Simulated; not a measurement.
Input

```yaml
crystal:
  lattice:
    - [2.6861506132, 0.0, 0.0]
    - [0.0, 2.6861506132, 0.0]
    - [0.0, 0.0, 2.6861506132]
  atoms:
    - { symbol: Nb, position: [0.0, 0.0, 0.0] }
hamiltonian:
  xc: pbesol
  pseudopotentials:
    kind: paw
    paw:
      Nb: "pseudopotentials/Nb.paw"
basis:
  ecutwfc: 420
  fft_grid_basis: typed
kpoints:
  mp_grid: { grid: [19, 19, 19], shift: [0, 0, 0] }
magnetization:
  spin_polarized: false
scf:
  occupations: { method: fermi_dirac, width: 0.1 }
```

and its output:

```
Warning: the record states the generating functional pbe (its physics header spells it `PBE`), which answers neither for hamiltonian.xc's functional nor for the pbesol family's — results may be inconsistent (PPs are generated against a specific XC)
Engine: dft, x86_64-unknown-linux-gnu
Pseudopotentials: kind: paw
Pseudopotential: Nb, paw, valence charge 13, recommended cutoff 420 eV (normal) 
Functional definition: PBEsol
  exchange = pbesol_x
  correlation = pbesol_c
Crystal: 1 atoms, lattice volume = 19.382 Å³
Basis set: ecut = 420 eV, 389 PW (Γ)
Bands: 11, of which v1, the nominal top of the filled ones, is band 7 counted from 1 (6 counted from 0)
Symmetry: 48 space group operations
Space group: Pm-3m (ITA 221), of the structure as read, at distance tolerance 2.7e-5 Å
k-points: 220 of 6859
Non-local potential: Nb, projectors of the file, l = 0: 3, l = 1: 2, l = 2: 2, l = 3: 1
PAW form: soft (Blöchl's): semilocal exchange-correlation on the pseudo side does not see the compensation charge
PAW frozen core: Nb, regenerated for the run's functional, and the local potential with it (the file was generated under x = pbe(κ = 0.804, μ = 0.2195149727645171), c = pbe(β = 0.06672455060314922))
PAW one-centre angular grid: Nb, 590 points (default); XC on 64 Gauss nodes
Initial density: superposition of atomic densities (neutral atoms: chi_scale 0, normalization atom), corrected by the library's trained network
Initial wavefunctions: pseudopotential atomic-orbital guess
Functional: x = pbesol(κ = 0.804, μ = 0.12345679012345678), c = pbesol(β = 0.046)
SCF iter   1: F=—  HF=-4494.447501 eV  |F-HF|=—  |Δ(HF+E_count)|=         —  Δρ=4.00e-3  dr2=1.29e-3  ethr=1.77e-3  ⟨swp⟩=5.0  Hψ=14235  notcnv=0
SCF iter   2: F=—  HF=-4494.447249 eV  |F-HF|=—  |Δ(HF+E_count)|=   2.52e-4  Δρ=2.28e-3  dr2=3.73e-4  ethr=9.92e-6  ⟨swp⟩=1.8  Hψ=4644  notcnv=0
SCF iter   3: F=—  HF=-4494.447226 eV  |F-HF|=—  |Δ(HF+E_count)|=   2.31e-5  Δρ=2.47e-4  dr2=1.10e-5  ethr=2.87e-6  ⟨swp⟩=1.6  Hψ=2691  notcnv=0
SCF iter   4: F=—  HF=-4494.447223 eV  |F-HF|=—  |Δ(HF+E_count)|=   3.00e-6  Δρ=6.37e-5  dr2=2.50e-7  ethr=8.47e-8  ⟨swp⟩=2.4  Hψ=3788  notcnv=0
iter 5 did not close the SCF: its close was put off for the readings that it lacked (scf_convergence_deferred on its scf_iter line)
SCF iter   5: F=-4494.447223 eV  HF=-4494.447223 eV  |F-HF|=4.90e-9  |Δ(HF+E_count)|=   1.32e-8  Δρ=1.26e-5  dr2=1.14e-8  ethr=1.92e-9  ⟨swp⟩=1.6  Hψ=3118  notcnv=0
SCF iter   6: F=-4494.447223 eV  HF=-4494.447223 eV  |F-HF|=5.13e-10  |Δ(HF+E_count)|=   3.27e-9  Δρ=3.08e-6  dr2=7.35e-10  ethr=8.80e-11  ⟨swp⟩=1.0  Hψ=6816  notcnv=0
SCF 1 converged in 6 iterations: F = -4494.447223 eV  dr2 = 7.35e-10
SCF converged after 6 iterations
Free energy (F): -4494.447223 eV
Harris-Foulkes:  -4494.447223 eV  (|F-HF|=5.13e-10)
Internal energy: -4494.406579 eV  (E = F + TS)
E sigma→0 (E₀):  -4494.426901 eV
Entropy (-TS):   -0.040644 eV (-40.644 meV/atom)
Fermi energy:    16.286259 eV
--- Per-component energies (eV) ---
  E_band       = -88.646581
  E_kinetic    = 395.833132
  E_local      = -786.293848  (includes V_loc(G=0)·N_el)
  E_nonlocal   = 123.583505
  E_hartree    = 249.998879
  E_xc         = -174.081509
  E_vxc        = -212.010441  (∫ρ·V_xc dr)
  E_paw        = -3018.399042  (= ΣΔE_a)
  E_vpaw       = -109.756188  (= ΣTr[D̂ρ^β])
  E_aug_tail   = 0.000007  (compensation charges beyond the density's cutoff)
  E_ewald      = -1285.236412
  E_core_change = 0.188709  (= ΣΔE_core)
  E_smearing   = -0.040644  (= −TS)
  E_closure    = 0.000000  (closes the sum)
  Σ components = -4494.447223   (vs F -4494.447223, Δ=0.00e0)
```

Command:

```sh
dft run input.yaml --threads 2 --pin off --max-ram 5120MiB --backend cpu --events-out ev --progress --plain --runs-dir out
```

On 2 threads of Intel(R) Xeon(R) 6975P-C (Granite Rapids) (shared host) this took about 0.65 s of wall time and 1.1 s of CPU time.
